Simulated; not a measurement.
This log comes from an electronic-structure code, run on HgSe built on the rocksalt prototype. Cell and atoms come from a relaxation with r2SCAN.

Structure:
```xyz
2
Lattice="0.0000 2.8693 2.8693 2.8693 0.0000 2.8693 2.8693 2.8693 0.0000" Properties=species:S:1:pos:R:3 pbc="T T T"
Hg    0.0000    0.0000    0.0000
Se    2.8693    2.8693    2.8693
```

Output, abridged:
```
scf.n_extra_bands = 4 over 18 filled bands (N_el = 36.0): the run solves 22 bands
Pseudopotential: Hg, paw, valence charge 20, recommended cutoff 500 eV (meta_gga)
Pseudopotential: Se, paw, valence charge 16, recommended cutoff 500 eV (meta_gga)
Functional definition: r2SCAN
  parameter k0 = 0.174
  parameter k1 = 0.065
  parameter a1 = 4.9479
  exchange = r2scan_x(k0 = k0, k1 = k1, a1 = a1)
  correlation = r2scan_c
Crystal: 2 atoms, lattice volume = 47.246 Å³
Basis set: ecut = 500 eV, 1243 PW (Γ)
Bands: 22, of which v1, the nominal top of the filled ones, is band 18 counted from 1 (17 counted from 0)
Symmetry: 48 space group operations
Space group: Fm-3m (ITA 225)
k-points: 29 of 512
preconditioner: auto → LDOS  [metal: Δε(μ)=0.021 eV  σ=0.020 eV  ℏωp=22.9 eV  β→1.0]
SCF 1 converged in 7 iterations: F = -19306.196520 eV  dr2 = 9.27e-9
SCF converged after 7 iterations
Free energy (F): -19306.196520 eV
Internal energy: -19306.193932 eV  (E = F + TS)
E sigma→0 (E₀):  -19306.195226 eV
Entropy (-TS):   -0.002588 eV (-1.294 meV/atom)
Fermi energy:    11.213908 eV
--- Per-component energies (eV) ---
  E_band       = -810.156282
  E_kinetic    = 721.120617
  E_local      = -4921.048279
  E_nonlocal   = -519.430790
  E_hartree    = 2266.138766
  E_xc         = -305.565578
  E_vxc        = -393.931656
  E_paw        = -11896.992418
  E_vpaw       = -254.064418
  E_vtau       = 24.918973
  E_ewald      = -4648.502731
  E_core_change = -1.913698
  E_smearing   = -0.002588
--- Forces (eV/Å), atoms counted from 1 ---
  atom   1  Hg      0.00000      0.00000      0.00000
  atom   2  Se      0.00000      0.00000      0.00000
--- Stress (GPa, compression-positive) ---
       -0.008839       0.000000       0.000000
        0.000000      -0.008839       0.000000
        0.000000       0.000000      -0.008839
  P = ⅓ Tr σ = -0.0088 GPa (-0.088 kbar)
--- Band table (eV; the first three rows and the last of 29) ---
  k-point 0: bands = […, 4.4535, 4.4535, 4.4535, 10.0241, 10.0241, 10.0241, 10.2103, 20.8964, 20.8964, 20.8964]
  k-point 1: bands = […, 4.4227, 4.4882, 4.4882, 8.3291, 10.2006, 10.2006, 11.9501, 19.0329, 19.9907, 19.9907]
  k-point 2: bands = […, 4.2812, 4.5788, 4.5788, 6.8688, 10.6368, 10.6368, 13.5006, 17.2417, 18.3838, 18.3838]
  k-point 28: bands = […, 4.4151, 4.8040, 5.1821, 7.2194, 7.7330, 7.7330, 13.4046, 17.3869, 18.9924, 18.9924]
```

The file bands.tsv (bands near the Fermi energy, numbered from 0, rounded):
```tsv
# k_distance	band_13	band_14	band_15	band_16	band_17	band_18	band_19	band_20	band_21
# fermi_ev = 11.213908
# [0, 0, 0] at k_distance = 0.000000
# [0.5, 0, 0.5] at k_distance = 1.094892
# [0.625, 0.25, 0.625] at k_distance = 1.481995
# [0.375, 0.375, 0.75] at k_distance = 2.152477
# [0.5, 0.5, 0.5] at k_distance = 2.822959
# [0.5, 0.25, 0.75] at k_distance = 3.597165
# levels_relative_to = fermi_ev
0.000	-6.760	-6.760	-1.190	-1.190	-1.190	-1.004	9.683	9.683	9.683
1.095	-6.410	-5.858	-4.565	-2.581	-2.581	-2.040	6.469	9.992	10.815
1.482	-6.455	-6.196	-4.443	-3.887	-1.607	0.633	6.587	8.611	8.726
2.152	-6.455	-6.196	-4.443	-3.887	-1.607	0.633	6.587	8.611	8.726
2.823	-6.502	-6.502	-5.401	0.110	0.110	3.203	4.838	5.482	5.482
3.597	-6.410	-6.032	-3.995	-3.481	-3.481	2.191	6.173	7.779	7.779
```
In order the rows are Γ, X, U, K, L, W.

Q: Write the input file that gave this output.

A:
```yaml
crystal:
  # lattice and atoms as above
kpoints:
  mp_grid: { grid: [8, 8, 8] }
  band_path:
    path:
      - [0.0, 0.0, 0.0]
      - [0.5, 0.0, 0.5]
      - [0.625, 0.25, 0.625]
      - [0.375, 0.375, 0.75]
      - [0.5, 0.5, 0.5]
      - [0.5, 0.25, 0.75]
    npoints: 1
hamiltonian:
  xc: r2scan
scf:
  occupations: { method: fermi_dirac, width: 0.02 }
  n_extra_bands: 4
output:
  forces: true
  stress: true
  eigenvalues: true
```
A single point prints forces and stress when the output block asks for them. The term E_vtau belongs to a meta-GGA, which reads the kinetic-energy density. This is the file that was run; thresholds and some counts can't be read off the log exactly.

With r2SCAN the bands overlap by 2.15 eV (counted from 1, band 18 peaks at L and band 19 bottoms out at X): no gap.

Run as `dft run input.yaml --threads 2 --pin off --max-ram 2211MiB --backend cpu --events-out ev --progress --plain --runs-dir out`. It took 5.7 s on 2 threads of Arm Neoverse N1 (shared host), load about 0.9 per core; peak host memory 0.5 GiB.

Spin-unpolarised throughout. Whether this structure exists isn't addressed.

No spin-orbit coupling is included; it can move band edges with weight on the heavy atoms by tenths of an eV.

Where bands overlap, v1 and c1 are numbered by the electron count and aren't everywhere filled or empty.
